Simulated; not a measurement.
A single-point calculation of an ordered 8-atom cell of InGa3N4 on the zincblende lattice (I-42m) with a plane-wave code, at the level PBE0. The geometry is the r2SCAN minimum.

The input:
```yaml
crystal:
  lattice:
    - [-2.3146268659, 2.3146268659, 4.6006013586]
    - [2.3146268659, -2.3146268659, 4.6006013586]
    - [2.3146268659, 2.3146268659, -4.6006013586]
  atoms:
    - { symbol: Ga, position: [0.75, 0.25, 0.5] }
    - { symbol: "N", position: [0.135361689, 0.5996843389, 0.0] }
    - { symbol: Ga, position: [0.5, 0.5, 0.0] }
    - { symbol: "N", position: [0.864638311, 0.864638311, 0.46432265] }
    - { symbol: Ga, position: [0.25, 0.75, 0.5] }
    - { symbol: "N", position: [0.5996843389, 0.135361689, 0.0] }
    - { symbol: In, position: [0.0, 0.0, 0.0] }
    - { symbol: "N", position: [0.4003156611, 0.4003156611, 0.53567735] }
kpoints:
  mp_grid: { grid: [4, 4, 4] }
  band_path:
    path:
      - [0.0, 0.0, 0.0]
      - [0.0, 0.0, 0.5]
      - [0.25, 0.25, 0.25]
      - [0.0, 0.5, 0.0]
      - [0.5, 0.5, -0.5]
      - [0.3132809195, 0.6867190805, -0.3132809195]
      - [-0.3132809195, 0.3132809195, 0.3132809195]
      - [-0.1265618391, 0.1265618391, 0.5]
      - [0.5, 0.5, -0.1265618391]
    npoints: 1
hamiltonian:
  xc: pbe0
scf:
  occupations: { method: fixed }
  n_extra_bands: 6
output:
  forces: true
  stress: true
  eigenvalues: true
  write_density: true
  write_potential: true
  elf: true
  volumetric_format: npy
```

Command: `dft run input.yaml --threads 4 --pin off --max-ram 6451MiB --backend cpu --events-out ev --progress --plain --runs-dir out`.

Problem. What wall time did it need on 4 threads of Arm Neoverse V1, on a shared host, load about 0.7 per core, and what peak of host memory did it reach?

Solution. About 110 s, with a peak of 1.8 GiB.

Main lines of the log:
```
scf.n_extra_bands = 6 over 36 filled bands (N_el = 72.0): the run solves 42 bands
Functional definition: PBE0
Crystal: 8 atoms, lattice volume = 98.591 Å³
Basis set: ecut = 420 eV, 1975 PW (Γ)
Symmetry: 8 space group operations
Space group: I-42m (ITA 121)
k-points: 13 of 64 (time reversal used)
hybrid outer 1: dexx = +4.870e-2 eV, tail = 1.38e-4 eV
hybrid outer 2: dexx = +2.841e-6 eV, tail = 5.61e-8 eV, Δε = 3.11e-3 eV, ΔF = 1.34e-3 eV/Å
hybrid SCF converged: 2 outer / 11 inner (+3 warm-up)
Free energy (F): -18490.016212 eV
Fermi energy:    8.610672 eV
--- Forces (eV/Å), atoms counted from 1 ---
  atom   1  Ga      0.00000      0.00000      0.00000
  atom   2  N       0.06799    -0.06799      0.06890
  atom   3  Ga      0.00000      0.00000      0.00000
  atom   4  N       0.06799      0.06799    -0.06890
  atom   5  Ga      0.00000      0.00000      0.00000
  atom   6  N     -0.06799      0.06799      0.06890
  atom   7  In      0.00000      0.00000      0.00000
  atom   8  N     -0.06799    -0.06799    -0.06890
--- Stress (GPa, compression-positive) ---
       -0.679361       0.000000       0.000000
        0.000000      -0.679361       0.000000
        0.000000       0.000000      -0.646836
  P = ⅓ Tr σ = -0.6685 GPa (-6.685 kbar)
```

bands.tsv, columns around the gap (it counts bands from 0):
```tsv
# k_distance	band_31	band_32	band_33	band_34	band_35	band_36	band_37	band_38	band_39
# fermi_ev = 8.610672
# [0, 0, 0] at k_distance = 0.000000
# [0, 0, 0.5] at k_distance = 0.959741
# [0.25, 0.25, 0.25] at k_distance = 1.301173
# [0, 0.5, 0] at k_distance = 1.979813
# [0.5, 0.5, -0.5] at k_distance = 2.739502
# [0.3132809195, 0.6867190805, -0.3132809195] at k_distance = 3.246361
# [-0.3132809195, 0.3132809195, 0.3132809195] at k_distance = 4.010781
# [-0.1265618391, 0.1265618391, 0.5] at k_distance = 4.517641
# [0.5, 0.5, -0.1265618391] at k_distance = 5.282061
# levels_relative_to = fermi_ev
0.000	-2.755	-2.755	-0.095	0.000	0.000	2.821	5.045	8.013	8.013
0.960	-1.254	-1.166	-1.005	-0.745	-0.740	6.037	6.222	8.020	8.105
1.301	-1.990	-1.435	-1.255	-0.777	-0.777	6.561	6.919	6.919	7.744
1.980	-2.442	-2.251	-1.658	-1.071	-1.048	6.497	6.755	8.132	8.203
2.740	-2.403	-1.905	-1.905	-1.201	-1.201	5.107	5.107	5.787	6.112
3.246	-2.598	-2.106	-2.006	-0.916	-0.865	5.878	6.985	7.247	7.756
4.011	-2.598	-2.106	-2.006	-0.916	-0.865	5.878	6.985	7.247	7.756
4.518	-1.586	-1.396	-1.156	-0.936	-0.807	6.092	6.539	7.892	7.979
5.282	-1.586	-1.396	-1.156	-0.936	-0.807	6.092	6.539	7.892	7.979
```
In order the rows are Γ, X, P, N, M, S, S₀, R, G.

Planar averages along the third cell vector, from rho_z.tsv and v_z.tsv (valence density with its augmentation; electrostatic potential energy of an electron, of which only differences have a meaning):

| z (Å) | ρ (e/Å³) | v_es (eV) |
| --- | --- | --- |
| 0.00 | 1.320 | 1.48 |
| 0.42 | 0.967 | 2.72 |
| 0.71 | 0.637 | 4.59 |
| 1.13 | 0.361 | 7.44 |
| 1.41 | 0.306 | 8.19 |
| 1.84 | 0.377 | 7.16 |
| 2.26 | 0.757 | 4.85 |
| 2.54 | 1.234 | 3.62 |
| 2.96 | 1.431 | 3.28 |
| 3.25 | 0.987 | 4.16 |
| 3.67 | 0.455 | 6.43 |
| 4.09 | 0.309 | 8.09 |
| 4.38 | 0.323 | 7.98 |
| 4.80 | 0.514 | 5.63 |
| 5.08 | 0.791 | 3.59 |
| 5.51 | 1.271 | 1.63 |

The PBE0 gap is direct at Γ: 2.82 eV. The gap is the least over the mesh and the extra points. With the atoms held, the mean pressure is -0.7 GPa (compression positive). (The program warns that its thresholds are loose for a hybrid's stress.) The largest force is 0.12 eV/Å.

All values are calculated for a non-magnetic cell, which may be hypothetical.

Spin-orbit coupling is left out, which matters wherever the heavy atoms make up the band edges.

The meshes of the hybrids are coarse, so their gaps aren't converged to the digits shown.
